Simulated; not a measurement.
# GaPt3: the cost of one run

Computed with an electronic-structure code (DFT PBE, scalar-relativistic, plane waves, PAW, unless a step's input says otherwise).

### 1 The starting structure

The structure is cubic, space group Pm-3m (No. 221). The conventional cell has a = 3.877 Å, b = 3.877 Å, c = 3.877 Å, α = 90.00°, β = 90.00°, γ = 90.00°. Ga (site symmetry m-3m) is surrounded by 12 Pt at 2.74 Å. Pt (site symmetry 4/mmm) is surrounded by 4 Ga at 2.74 Å and 8 Pt at 2.74 Å.

As a file:

```
Ga Pt
1.0
     3.87660    0.00000    0.00000
     0.00000    3.87660    0.00000
     0.00000    0.00000    3.87660
Ga Pt
1 3
Cartesian
  0.0000 0.0000 0.0000
  0.0000 1.9383 1.9383
  1.9383 0.0000 1.9383
  1.9383 1.9383 0.0000
```

A structure generator made this guess: species swapped into a database cell of NdPt3 (Pm-3m, No. 221), with Ga on the Nd sites. Lengths come from tabulated atomic sizes and are only a guess.

### 2 Probe: one point on a coarse mesh

The input, input.yaml:

```yaml
crystal:
  lattice:
    - [3.87660476, 0.0, 0.0]
    - [0.0, 3.87660476, 0.0]
    - [0.0, 0.0, 3.87660476]
  atoms:
    - { symbol: Ga, position: [0.0, 0.0, 0.0] }
    - { symbol: Pt, position: [0.0, 0.5, 0.5] }
    - { symbol: Pt, position: [0.5, 0.0, 0.5] }
    - { symbol: Pt, position: [0.5, 0.5, 0.0] }
basis:
  ecutwfc: 420
kpoints:
  mp_grid: { grid: [4, 4, 4] }
hamiltonian:
  xc: pbe
scf:
  occupations: { method: gaussian, width: 0.1 }
  lower_state_search: "off"
output:
  forces: true
  stress: true
  eigenvalues: true
```

Run with:

```console
dft run input.yaml --threads 1 --pin off --max-ram 2560MiB --backend cpu --events-out ev --progress --plain --runs-dir out
```

**Question.** How long does this run take on 1 thread of Intel Xeon at 2.50GHz (Skylake/Cascade Lake), shared host, and how much memory does it need?

About 2.3 s, with a peak of 0.34 GiB.
